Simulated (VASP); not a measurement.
**TaSiH4: relaxation of cell and atoms with PBE**

TaSiH4:

```
Ta Si H
1.0
     3.00186    0.00000    0.00000
    -1.50093    2.59969    0.00000
     0.00000    0.00000    6.10836
Ta Si H
1 1 4
Direct
  0.00000 0.00000 0.00000
  0.00000 0.00000 0.50000
  0.33333 0.66667 0.83257
  0.33333 0.66667 0.16743
  0.66667 0.33333 0.83257
  0.66667 0.33333 0.16743
```

The cell was built by a generator and needn't be a form met in nature.

The cell isn't the ideal one: species swapped into the TaVB4 type (P6/mmm, No. 191).

```
Program                : VASP 6.6.1
Task                   : relaxation of cell and atoms
Functional             : PBE
Potentials or basis    : VASP PAW PBE potentials, release 64 (Ta_pv, Si, H)
Cutoff                 : 600 eV
k mesh                 : 15 × 15 × 6
Occupations            : gaussian, width 0.1 eV
Spin                   : no spin polarisation
Dipole correction      : no
Further INCAR settings : ALGO = Normal; EDIFF = 1e-06; IBRION = 2; EDIFFG = -0.01; NSW = 100; ISIF = 3
```

| Property | Result |
| --- | --- |
| Relaxed volume | 7.84 Å³/atom |
| Relaxed cell | a = 3.008 Å, b = 3.008 Å, c = 6.007 Å, α = 90.00°, β = 90.00°, γ = 120.00° |
| Space group after relaxing (to 0.05 Å) | P6/mmm (No. 191) |
| Energy gained by relaxing | 2.6 meV/atom |
| Ionic steps | 8 |
| Pressure after relaxing | -0.1 GPa |
| Band gap on the k mesh | none (metal or under the smearing width) |

Forces in eV/Å, atoms in the order of the input:
```
Ta   0.000  0.000  0.000
Si   0.000  0.000  0.000
H    0.000  0.000  0.002
H    0.000  0.000 -0.002
H    0.000  0.000  0.002
H    0.000  0.000 -0.002
```

Stress tensor (GPa, compression positive):
```
-0.17  0.00  0.00
 0.00 -0.17  0.00
 0.00  0.00  0.02
```

The path:
```tsv
step	energy change (eV)	largest force (eV/Å)	pressure (GPa)	volume (Å³)
1	0.0000	0.1618	0.49	47.67
2	-0.0059	0.1091	-0.58	47.84
3	-0.0081	0.0566	-1.60	48.01
4	-0.0125	0.0442	-0.98	47.65
5	-0.0152	0.0163	0.51	46.84
6	-0.0155	0.0231	0.15	47.04
7	-0.0157	0.0113	0.03	47.05
8	-0.0158	0.0022	-0.11	47.07
```

Final structure:
```
Ta Si H
1.0
     3.00797    0.00000    0.00000
    -1.50398    2.60498    0.00000
     0.00000    0.00000    6.00688
Ta Si H
1 1 4
Direct
  0.00000 0.00000 0.00000
  0.00000 0.00000 0.50000
  0.33333 0.66667 0.82597
  0.33333 0.66667 0.17403
  0.66667 0.33333 0.82597
  0.66667 0.33333 0.17403
```

Levels at points of the mesh, in eV from the Fermi level:
```csv
k point,band 7,band 8,band 9,band 10,band 11,band 12
"(0.00, 0.00, 0.00)",-1.24,-1.02,-1.02,1.57,1.57,2.15
"(0.00, 0.00, 0.50)",-4.33,-1.02,-1.02,1.60,2.10,2.10
```

It took 2.1 min on 1 thread of Intel(R) Xeon(R) 6975P-C (Granite Rapids) (shared host), peak memory 0.26 GiB.

The run has no spin-orbit coupling, so splittings on Ta are missing.
